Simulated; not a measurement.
## Fe started on a Ge site in diamond Ge, 64 atoms, charge +1

All numbers come from an electronic-structure code (PAW, plane waves, no spin–orbit coupling) at the single k point (¼, ¼, ¼) without its symmetry partners. The atoms were relaxed with PBEsol in a fixed cell; other functionals are single points on those atoms unless said otherwise. The valence top and gap of the host come from its small cell on a dense mesh, with the band extrema sought between the mesh points, lined up by the mean potential, PBEsol gap 0.00 eV, r²SCAN gap 0.35 eV. The charge correction uses an assumed dielectric constant of 16.0.

Cell: a = 11.351 Å, b = 11.351 Å, c = 11.351 Å, α = 90.00°, β = 90.00°, γ = 90.00°.

Nearest atoms after relaxation, from the placed atom (for vacancies from the middle of the vacant sites): Ge at 2.32 Å, Ge at 2.35 Å, Ge at 2.35 Å, Ge at 2.35 Å.

Chemical potentials μ are those of reference phases of the elements at zero temperature by the same functional (the usual solids, diamond for C, grey Sn, and the molecules H2, N2, O2, F2, Cl2, Br2 and S8).

| functional | E(defect) − E(host) − Σ nμ + q·E_VBM (eV) | monopole (eV) | alignment (eV) | formation energy at E_F = VBM (eV) | moment (μB) | wall time, shared host |
| --- | --- | --- | --- | --- | --- | --- |
| PBEsol | 2.17 | 0.11 | -0.04 | 2.24 | 3.0 | 37 s on NVIDIA H100 (relaxation) |
| r²SCAN | 2.06 | 0.11 | -0.03 | 2.14 | 3.0 | 51 s on NVIDIA H100 |

(1) How does the monopole term follow by hand for this cubic cell?

r²SCAN one-electron levels near the gap (the ten most localised at most), from the host's valence top, not corrected for the charge's images:

```csv
level (eV),spin,filling,atoms sharing it,element of the atom with most weight
0.04,up,0.00,25.6,spread
0.04,up,0.00,25.7,spread
0.22,down,0.00,4.7,Fe
0.28,down,0.00,2.3,Fe
0.28,down,0.00,2.4,Fe
0.56,down,0.00,6.8,Fe
0.56,down,0.00,6.9,Fe
```

The charge may sit partly in a band of the host, at the cell's one k point and not at the band edge; then the formation energy is too high and the charge correction doesn't apply as it stands.

One k point and a cell of this size can leave errors of several tenths of an eV in such numbers.

Answers

(1) q²·α·e²/(4πε₀)/(2εL) with the Madelung constant α = 2.837 and e²/4πε₀ = 14.40 eV·Å: 1 × 2.837 × 14.40 / (2 × 16.0 × 11.351) = 0.11 eV.

The moment of 3.0 μB, the same in both functionals, probably doesn't reflect a simple d³ ion. All five Fe-weighted spin-down levels listed are empty, while the two empty spin-up states are spread over the host. This suggests a nearly filled majority d shell, close to high-spin d⁵, whose moment is reduced by two holes in valence-like Ge states. Removing an electron would then mostly deplete Ge bonding states rather than oxidise Fe further.

The differing extents of the spin-down states fit tetrahedral ligand-field theory. The e orbitals point between the neighbours and stay compact, whereas the t₂ orbitals mix with Ge p states and spread out. The uneven t₂-like energies may come from a slight distortion or from the k-point sampling. The levels lie too near the band edges, or outside the gap, to establish a deep donor or acceptor. Nor does the calculation show that Fe prefers this site, since interstitial Fe was not compared.
